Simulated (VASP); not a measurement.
# CdTe: response to an epitaxial strain

CdTe, F-43m (no. 216), 8 atoms in the cell. PBE with D3(BJ), relaxations at fixed in-plane lattice; PAW potentials Te, Cd (PBE set).

## Input

INCAR.step1:
```
SYSTEM = CdTe
ALGO = Normal
EDIFF = 1E-8
EDIFFG = -0.002
ENCUT = 500
GGA = PE
IBRION = 2
ISIF = 3
ISMEAR = 0
IVDW = 12
KPAR = 2
LASPH = .True.
LCHARG = .False.
LREAL = .False.
LWAVE = .False.
NELM = 100
NSW = 60
POTIM = 0.5
PREC = Accurate
SIGMA = 0.05
```

INCAR.step2, as INCAR.step1 but for:
```
- EDIFFG = -0.002
+ EDIFFG = -5E-4
+ LATTICE_CONSTRAINTS = .FALSE. .FALSE. .TRUE.
```

KPOINTS:
```
Automatic mesh
0
Gamma
  5 5 5
  0 0 0
```

POSCAR.step1:
```
CdTe
1.0
    6.4100000000      0.0000000000      0.0000000000
    0.0000000000      6.4100000000      0.0000000000
    0.0000000000      0.0000000000      6.4100000000
Te Cd
4 4
Direct
    0.2500000000      0.2500000000      0.2500000000
    0.2500000000      0.7500000000      0.7500000000
    0.7500000000      0.2500000000      0.7500000000
    0.7500000000      0.7500000000      0.2500000000
    0.0000000000      0.0000000000      0.0000000000
    0.0000000000      0.5000000000      0.5000000000
    0.5000000000      0.0000000000      0.5000000000
    0.5000000000      0.5000000000      0.0000000000
```

POSCAR.step2:
```
CdTe
1.0
    6.5220415297      0.0000000000      0.0000000000
    0.0000000000      6.5220415297      0.0000000000
    0.0000000000      0.0000000000      6.5220415297
Te Cd
4 4
Direct
    0.2500000000      0.2500000000      0.2500000000
    0.2500000000      0.7500000000      0.7500000000
    0.7500000000      0.2500000000      0.7500000000
    0.7500000000      0.7500000000      0.2500000000
    0.0000000000      0.0000000000      0.0000000000
    0.0000000000      0.5000000000      0.5000000000
    0.5000000000      0.0000000000      0.5000000000
    0.5000000000      0.5000000000      0.0000000000
```

POSCAR.step4:
```
CdTe
1.0
    6.4894313220      0.0000000000      0.0000000000
    0.0000000000      6.4894313220      0.0000000000
    0.0000000000      0.0000000000      6.5220415297
Te Cd
4 4
Direct
    0.2500000000      0.2500000000      0.2500000000
    0.2500000000      0.7500000000      0.7500000000
    0.7500000000      0.2500000000      0.7500000000
    0.7500000000      0.7500000000      0.2500000000
    0.0000000000      0.0000000000      0.0000000000
    0.0000000000      0.5000000000      0.5000000000
    0.5000000000      0.0000000000      0.5000000000
    0.5000000000      0.5000000000      0.0000000000
```

POSCAR.step6:
```
CdTe
1.0
    6.5057364259      0.0000000000      0.0000000000
    0.0000000000      6.5057364259      0.0000000000
    0.0000000000      0.0000000000      6.5220415297
Te Cd
4 4
Direct
    0.2500000000      0.2500000000      0.2500000000
    0.2500000000      0.7500000000      0.7500000000
    0.7500000000      0.2500000000      0.7500000000
    0.7500000000      0.7500000000      0.2500000000
    0.0000000000      0.0000000000      0.0000000000
    0.0000000000      0.5000000000      0.5000000000
    0.5000000000      0.0000000000      0.5000000000
    0.5000000000      0.5000000000      0.0000000000
```

POSCAR.step8:
```
CdTe
1.0
    6.5383466335      0.0000000000      0.0000000000
    0.0000000000      6.5383466335      0.0000000000
    0.0000000000      0.0000000000      6.5220415297
Te Cd
4 4
Direct
    0.2500000000      0.2500000000      0.2500000000
    0.2500000000      0.7500000000      0.7500000000
    0.7500000000      0.2500000000      0.7500000000
    0.7500000000      0.7500000000      0.2500000000
    0.0000000000      0.0000000000      0.0000000000
    0.0000000000      0.5000000000      0.5000000000
    0.5000000000      0.0000000000      0.5000000000
    0.5000000000      0.5000000000      0.0000000000
```

POSCAR.step10:
```
CdTe
1.0
    6.5546517373      0.0000000000      0.0000000000
    0.0000000000      6.5546517373      0.0000000000
    0.0000000000      0.0000000000      6.5220415297
Te Cd
4 4
Direct
    0.2500000000      0.2500000000      0.2500000000
    0.2500000000      0.7500000000      0.7500000000
    0.7500000000      0.2500000000      0.7500000000
    0.7500000000      0.7500000000      0.2500000000
    0.0000000000      0.0000000000      0.0000000000
    0.0000000000      0.5000000000      0.5000000000
    0.5000000000      0.0000000000      0.5000000000
    0.5000000000      0.5000000000      0.0000000000
```

Commands (each step's output is kept before the next begins):
```
cat potpaw_PBE.64/Te/POTCAR potpaw_PBE.64/Cd/POTCAR > POTCAR
cp INCAR.step1 INCAR
cp POSCAR.step1 POSCAR
mpirun -np 4 vasp_std > vasp.out
# POSCAR: the relaxed cell with a and b scaled by 1
cp INCAR.step2 INCAR
cp POSCAR.step2 POSCAR
mpirun -np 4 vasp_std > vasp.out
cp CONTCAR POSCAR
mpirun -np 4 vasp_std > vasp.out
# POSCAR: the relaxed cell with a and b scaled by 0.995
cp POSCAR.step4 POSCAR
mpirun -np 4 vasp_std > vasp.out
cp CONTCAR POSCAR
mpirun -np 4 vasp_std > vasp.out
# POSCAR: the relaxed cell with a and b scaled by 0.9975
cp POSCAR.step6 POSCAR
mpirun -np 4 vasp_std > vasp.out
cp CONTCAR POSCAR
mpirun -np 4 vasp_std > vasp.out
# POSCAR: the relaxed cell with a and b scaled by 1.0025
cp POSCAR.step8 POSCAR
mpirun -np 4 vasp_std > vasp.out
cp CONTCAR POSCAR
mpirun -np 4 vasp_std > vasp.out
# POSCAR: the relaxed cell with a and b scaled by 1.005
cp POSCAR.step10 POSCAR
mpirun -np 4 vasp_std > vasp.out
cp CONTCAR POSCAR
mpirun -np 4 vasp_std > vasp.out
```

## Result

- d ln c / d ln a, c relaxed at each in-plane lattice: -1.41
- Biaxial modulus (GPa): 35

Cells held at set in-plane strains, c relaxed:

| In-plane strain (%) | c (Å) | In-plane stress (GPa, compression positive) | Energy (meV/atom) | Gap on the mesh (eV) |
|---|---|---|---|---|
| -0.5 | 6.5704 | 0.19 | 0.2 | 0.71 |
| -0.2 | 6.5476 | 0.10 | 0.1 | 0.71 |
| 0.0 | 6.5249 | 0.01 | 0.0 | 0.71 |
| 0.2 | 6.5016 | -0.08 | 0.0 | 0.70 |
| 0.5 | 6.4784 | -0.17 | 0.2 | 0.68 |

VASP 6.6.1 took 663 s on 4 cores (Intel Xeon 6975P-C (Granite Rapids)), a shared host.
